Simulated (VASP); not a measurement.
Input of a VASP 6.6.1 run:

INCAR

```
PREC = Accurate ; ENCUT = 520
EDIFF = 1E-6 ; ISMEAR = 0
SIGMA = 0.1 ; LREAL = F
LASPH = T ; NELM = 120
ALGO = Normal ; ISIF = 3
LWAVE = F ; LCHARG = F
GGA = PE ; IBRION = 2
NSW = 90 ; EDIFFG = -0.01
KPAR = 4
```

File KPOINTS:

```
regular mesh
0
Gamma
  6 6 6
```

File POSCAR:

```
MoBr3
1.0
    3.0069400800      1.7360576600      6.9910000000
   -3.0069400800      1.7360576600      6.9910000000
    0.0000000000     -3.4721153200      6.9910000000
Mo Br
2 6
Direct
    0.8331664500      0.8331664500      0.8331664500
    0.1668335500      0.1668335500      0.1668335500
    0.0994603900      0.4243689400      0.7483778000
    0.4243689400      0.7483778000      0.0994603900
    0.7483778000      0.0994603900      0.4243689400
    0.9005396100      0.5756310600      0.2516222000
    0.5756310600      0.2516222000      0.9005396100
    0.2516222000      0.9005396100      0.5756310600
```

Potentials or basis: VASP PAW PBE potentials, release 64 (Mo_sv, Br).

Launch:

```bash
$ cat potpaw_PBE.64/Mo_sv/POTCAR potpaw_PBE.64/Br/POTCAR > POTCAR
$ mpirun -np 4 vasp_std > vasp.out
```

Question: Predict the band gap on the k mesh.

Answer: 0.41 eV, indirect (least direct gap 0.49 eV).

Question: Predict the relaxed volume.

Answer: 28.74 Å³/atom.

Question: Predict the relaxed cell.

Answer: a = 8.125 Å, b = 8.125 Å, c = 8.125 Å, α = 43.43°, β = 43.43°, γ = 43.43°.

Question: What does it give for the space group after relaxing (to 0.05 Å)?

Answer: R-3 (No. 148).

The path:
| step | energy change (eV) | largest force (eV/Å) | pressure (GPa) | volume (Å³) |
| --- | --- | --- | --- | --- |
| 1 | 0.0000 | 0.0890 | -0.02 | 218.97 |
| 2 | -0.0021 | 0.0664 | 0.03 | 218.83 |
| 3 | -0.0041 | 0.0461 | 0.15 | 218.53 |
| 4 | -0.0046 | 0.0600 | -0.16 | 219.56 |
| 5 | -0.0048 | 0.0403 | -0.07 | 219.25 |
| 6 | -0.0057 | 0.0341 | 0.00 | 219.38 |
| 7 | -0.0060 | 0.0446 | 0.07 | 219.52 |
| 8 | -0.0071 | 0.0369 | 0.06 | 220.19 |
| 9 | -0.0098 | 0.0209 | 0.05 | 222.19 |
| 10 | -0.0125 | 0.0328 | 0.06 | 226.20 |
| 11 | -0.0127 | 0.0512 | 0.07 | 227.75 |
| 12 | -0.0133 | 0.0284 | -0.11 | 229.58 |
| 13 | -0.0133 | 0.0283 | -0.12 | 229.56 |
| 14 | -0.0135 | 0.0342 | 0.07 | 230.20 |
| 15 | -0.0137 | 0.0144 | -0.01 | 229.94 |
| 16 | -0.0138 | 0.0071 | 0.01 | 229.95 |

A k mesh can miss the band edges. Expect the measured gap to be larger: semilocal functionals such as PBE lack the derivative discontinuity.

Timing: the PBE cell relaxation behind this (8 atoms in its input) took 50 min on 4 MPI ranks of Intel Xeon Platinum 8259CL (Skylake/Cascade Lake). The host was shared with other jobs.
